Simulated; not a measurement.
CdSe: reading a single point

```yaml
crystal:
  lattice:
    - [1.89163, 3.28564, -0.06209]
    - [-1.83986, 3.25575, -0.02955]
    - [-0.06080, -0.09886, 6.90006]
  atoms:
    - { symbol: Cd, position: [0.01162, 0.06635, 0.99235] }
    - { symbol: Cd, position: [0.99916, 0.91263, 0.51588] }
    - { symbol: Se, position: [0.29958, 0.40718, 0.24419] }
    - { symbol: Se, position: [0.72447, 0.52731, 0.72879] }
```

Level: BLYP, no spin polarisation; 420 eV; 6×6×3 (shifted by 0.5, 0.5, 0 steps) mesh; fermi-dirac occupations (width 0.1 eV); the program, fixed geometry.

How is the charge shared?

Bader charges in e: Cd +0.71, Se -0.73 to -0.69. In the mean Cd gives up most and Se takes most.

Which atom feels the largest force, and which way?

The largest is on Cd1: 2.94 eV/Å, components (1.48, -0.88, 2.39). It makes 174° with the line to a nearest neighbour, Se4 at 2.35 Å, pointing away from it.

Is it stable against the elements?

-0.02 eV an atom against the elements' usual phases (free molecules for gases, crystals otherwise, with no correction for O₂ or N₂), too near zero to call. Relaxing would lower it.

Is there a gap?

It is a metal, with about 0.32 states/eV a cell as the mean within 0.25 eV of the Fermi level, mostly Se p (86 %).

What does the stress say?

The pressure is 21.9 GPa (compression positive), so with the atoms held at these fractions the cell would first expand; the forces are large, so a full relaxation may end otherwise. The principal stresses 18.1, 22.9, 24.8 GPa differ, so its shape would change too.

Describe some of the short contacts.

Cd–Se at 2.35 Å: least valence density 0.62 e/Å³ and ELF 0.35 there. These are pseudo-fields; inside the PAW spheres they differ from the all-electron ones.

Origin: a cell with some sites substituted, so it need not be a known compound. Caveats: the k mesh is coarse if the cell is a metal; atoms or cell far from equilibrium; forces of this functional can be a tenth off on these datasets.

The run behind this (4 atoms in its input) needed 49 s on 2 threads (processor not recorded). Launch command: `dft run input.yaml --threads 2 --pin off --max-ram 2560MiB --backend cpu --events-out ev --progress --plain --runs-dir out`. The program was a development build.
